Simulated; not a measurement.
## What DFT gives for In2GaBi

```yaml
crystal:
  lattice:
    - [4.42761, 4.41824, 0.00000]
    - [4.42761, -4.41824, 0.00000]
    - [4.26261, 0.00000, -5.37423]
  atoms:
    - { symbol: In, position: [0.99800, 0.68000, 0.77300] }
    - { symbol: In, position: [0.68000, 0.99800, 0.27300] }
    - { symbol: Ga, position: [0.61730, 0.37470, 0.98900] }
    - { symbol: Ga, position: [0.37470, 0.61730, 0.48900] }
    - { symbol: In, position: [0.51100, 0.27500, 0.71300] }
    - { symbol: In, position: [0.27500, 0.51100, 0.21300] }
    - { symbol: Bi, position: [0.09470, 0.90530, 0.00000] }
    - { symbol: Bi, position: [0.90530, 0.09470, 0.50000] }
```

Single point with PBE, no spin polarisation. Cutoff 420 eV, PAW datasets, 5×5×5 Γ-centred k mesh, methfessel-paxton filling (width 0.0468 eV).

Problem. Which element gives electrons and which takes them?

Solution. Bader charges in e: In +0.18, Ga -0.10, Bi -0.25. In the mean In gives up most and Bi takes most.

Problem. Which atom feels the largest force, and which way?

Solution. The largest is on In5 (and as large on other atoms): 0.86 eV/Å, components (0.43, 0.74, -0.07). It makes 143° with the line to a nearest neighbour, Ga4 at 2.43 Å, pointing away from it.

Problem. Is it stable against the elements?

Solution. 0.54 eV an atom against the elements' usual phases (free molecules for gases, crystals otherwise, with no correction for O₂ or N₂), so at this geometry it isn't bound against them. Relaxing would lower it.

Problem. Is there a gap?

Solution. It is a metal, with about 3.8 states/eV a cell as the mean within 0.25 eV of the Fermi level, mostly In p (35 %), Ga p (30 %) and Bi p (26 %).

Problem. What do density and ELF say about some of the short contacts?

Solution. Ga–In at 2.43 Å: least valence density 0.46 e/Å³ and ELF 0.44 there. In–Bi at 2.69 Å: least valence density 0.41 e/Å³ and ELF 0.38 there. Both are smooth PAW fields, read partly inside the augmentation spheres.

Problem. What does the stress say?

Solution. The pressure is 16.6 GPa (compression positive), so with the atoms held at these fractions the cell would first expand; the forces are large, so a full relaxation may end otherwise. The principal stresses 12.9, 18.2, 18.7 GPa differ, so its shape would change too.

Origin: a known structure type with other elements, at an estimated volume, so it need not be a known compound. Caveats: atoms or cell far from equilibrium.

Time and hardware: the run behind this (8 atoms in its input) took 2.5 min of wall time on one thread (processor not recorded). The command was `dft run input.yaml --threads 1 --pin off --max-ram 2560MiB --backend cpu --events-out ev --progress --plain --runs-dir out`. The program was a development build.
